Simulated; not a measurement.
**In₂Se₃: start and end of a relaxation**

A trial structure of In₂Se₃ was built thus: random cell by space group and Wyckoff sites (P6mm, No. 183). The dimensions are guesses.

start.cif

```cif
data_structure
_symmetry_space_group_name_H-M 'P 1'
_symmetry_Int_Tables_number 1
_cell_length_a 5.1039
_cell_length_b 5.1039
_cell_length_c 6.4986
_cell_angle_alpha 90.000
_cell_angle_beta 90.000
_cell_angle_gamma 120.000
_cell_volume 146.61
loop_
_atom_site_label
_atom_site_type_symbol
_atom_site_fract_x
_atom_site_fract_y
_atom_site_fract_z
_atom_site_occupancy
In1 In 0.33333 0.66667 0.33562 1
In2 In 0.66667 0.33333 0.33562 1
Se1 Se 0.33333 0.66667 0.66185 1
Se2 Se 0.66667 0.33333 0.66185 1
Se3 Se 0.00000 0.00000 0.61133 1
```

Computed with an electronic-structure code, DFT PBE, scalar-relativistic, plane waves, PAW. Cutoff 420 eV, Gaussian smearing, Γ-centred meshes. Cell and atoms relax first on a coarse mesh and then on a finer one. In between, the cell is made exact in the group found at 0.06 Å. In metals the finer mesh still leaves noise of several meV/atom or more. The steps can't lower the symmetry of their start. No spin polarisation.

end.cif

```cif
data_structure
_symmetry_space_group_name_H-M 'P 1'
_symmetry_Int_Tables_number 1
_cell_length_a 5.2263
_cell_length_b 5.2263
_cell_length_c 5.8335
_cell_angle_alpha 90.000
_cell_angle_beta 90.000
_cell_angle_gamma 120.000
_cell_volume 137.99
loop_
_atom_site_label
_atom_site_type_symbol
_atom_site_fract_x
_atom_site_fract_y
_atom_site_fract_z
_atom_site_occupancy
In1 In 0.33333 0.66667 0.00000 1
In2 In 0.66667 0.33333 0.00000 1
Se1 Se 0.33333 0.66667 0.50000 1
Se2 Se 0.66667 0.33333 0.50000 1
Se3 Se 0.00000 0.00000 0.00000 1
```

The symmetry goes from P6mm (No. 183) to P6/mmm (No. 191). The volume per atom shrinks by 5.9 %, from 29.3 to 27.6 Å³. The shortest distance goes from 2.12 Å (In–Se) to 2.92 Å (In–Se). The energy falls by about 1.1 eV/atom (the start's value is from the coarse mesh). The end is written in a standard setting, so origin, axes and order of atoms can differ from the start's.

```yaml
Volume_per_atom: 27.60 Å³
Density: 5.61 g/cm³
Energy_over_the_elements: +0.08 eV/atom
Gap_on_the_12×12×8_mesh_of_the_5-atom_cell: 0 eV (a metal)
```

Energies over the elements count from the elements' standard structures at the same level, with no fitted energy shifts. The separate elements lie lower, so it is unstable against them.

The last run used Gaussian smearing of 0.10 eV. The cell is a metal run without spin; a magnetic state may lie lower. The reference form of Se is held partly by dispersion forces, which this level lacks. A structure relaxed within its symmetry needn't be a true minimum. In all, the 3 runs took 5 min on 1 thread of Intel(R) Xeon(R) Platinum 8223CL CPU @ 3.00GHz (Skylake/Cascade Lake), with other jobs on the host.
